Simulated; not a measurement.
Theory: DFT PBE, scalar-relativistic, plane waves, PAW. All cells share a 420 eV cutoff and Γ-centred k meshes spaced at most about 0.3 Å⁻¹ (2π included). No spin polarisation.

Each guess is relaxed in cell and atoms at zero pressure, on a coarse mesh first where it starts far from rest and then on a converged one. The steps can't lower the symmetry of the start, but it can rise. Energies are static (0 K, no zero-point motion).

Two unrelaxed guesses for Te₂Pb₃Se:

A.

```yaml
crystal:
  lattice:
    - [-2.23853, 2.23853, 9.49728]
    - [2.23853, -2.23853, 9.49728]
    - [2.23853, 2.23853, -9.49728]
  atoms:
    - { symbol: Te, position: [0.83333, 0.83333, 0.00000] }
    - { symbol: Te, position: [0.16667, 0.16667, 0.00000] }
    - { symbol: Pb, position: [0.66667, 0.66667, 0.00000] }
    - { symbol: Pb, position: [0.33333, 0.33333, 0.00000] }
    - { symbol: Pb, position: [0.00000, 0.00000, 0.00000] }
    - { symbol: Se, position: [0.50000, 0.50000, 0.00000] }
```

B.

```yaml
crystal:
  lattice:
    - [2.20997, -6.29078, 0.00000]
    - [2.20997, 6.29078, 0.00000]
    - [0.00000, 0.00000, 13.69285]
  atoms:
    - { symbol: Te, position: [0.86129, 0.13871, 0.41667] }
    - { symbol: Te, position: [0.86129, 0.13871, 0.08333] }
    - { symbol: Te, position: [0.13871, 0.86129, 0.58333] }
    - { symbol: Te, position: [0.13871, 0.86129, 0.91667] }
    - { symbol: Pb, position: [0.63176, 0.36824, 0.41667] }
    - { symbol: Pb, position: [0.63176, 0.36824, 0.75000] }
    - { symbol: Pb, position: [0.63176, 0.36824, 0.08333] }
    - { symbol: Pb, position: [0.36824, 0.63176, 0.25000] }
    - { symbol: Pb, position: [0.36824, 0.63176, 0.58333] }
    - { symbol: Pb, position: [0.36824, 0.63176, 0.91667] }
    - { symbol: Se, position: [0.86129, 0.13871, 0.75000] }
    - { symbol: Se, position: [0.13871, 0.86129, 0.25000] }
```

Question: Do they relax into the same structure? If not, which is lower?

Answer: No. A ends lower, by 37 meV/atom. A: I4/mmm at 31.7 Å³/atom → I4/mmm at 33.7 Å³/atom; B: Cmcm at 31.7 Å³/atom → Cmcm at 34.0 Å³/atom. Counting Se or Te atoms around Pb (for each partner element, those within 1.25 times its shortest distance or 1.15 times the sum of covalent radii, where it is the nearest in units of that sum or under 1.3), the end of A has Pb 6 and the end of B has Pb 5. End of A. Conventional cell: a = 4.573 Å, c = 19.342 Å. Around Te lie 6 Pb at 3.24–3.32 Å; around Pb on a site of symmetry 4mm lie 1 Se at 3.10 Å and 5 Te at 3.24–3.32 Å; around Se lie 6 Pb at 3.10–3.23 Å; 1 more site not described. End of B. Conventional cell: a = 4.497 Å, b = 12.981 Å, c = 13.978 Å. Te is surrounded by 1 Pb at 3.06 Å and 4 Pb at 3.28–3.29 Å; Pb on a site of symmetry m has 1 Te at 3.06 Å, 2 Se at 3.15 Å and 2 Te at 3.29 Å; around Se lie 1 Pb at 2.82 Å and 4 Pb at 3.15 Å; 1 more site not described.

Cells without such a test can be saddle points. Shaken at random and relaxed again, the end of B falls into a cell with Te and Se ordered on rock salt sites, space group Pmmn (No. 59), 43 meV/atom lower, so it is a saddle point or a shallow minimum. Neither end is the lowest form computed: that has Te and Se ordered on rock salt sites, space group P-3m1 (No. 164) and lies 13 meV/atom below the better end. Weakly bound directions are ill-defined at this level, which has no dispersion term (Cmcm), and this can change margins and order among such cells. These runs have no spin–orbit coupling, which can matter for Pb and Te. Some structure types and database cells were kept out of the candidates from the start, so a known form may be missing.
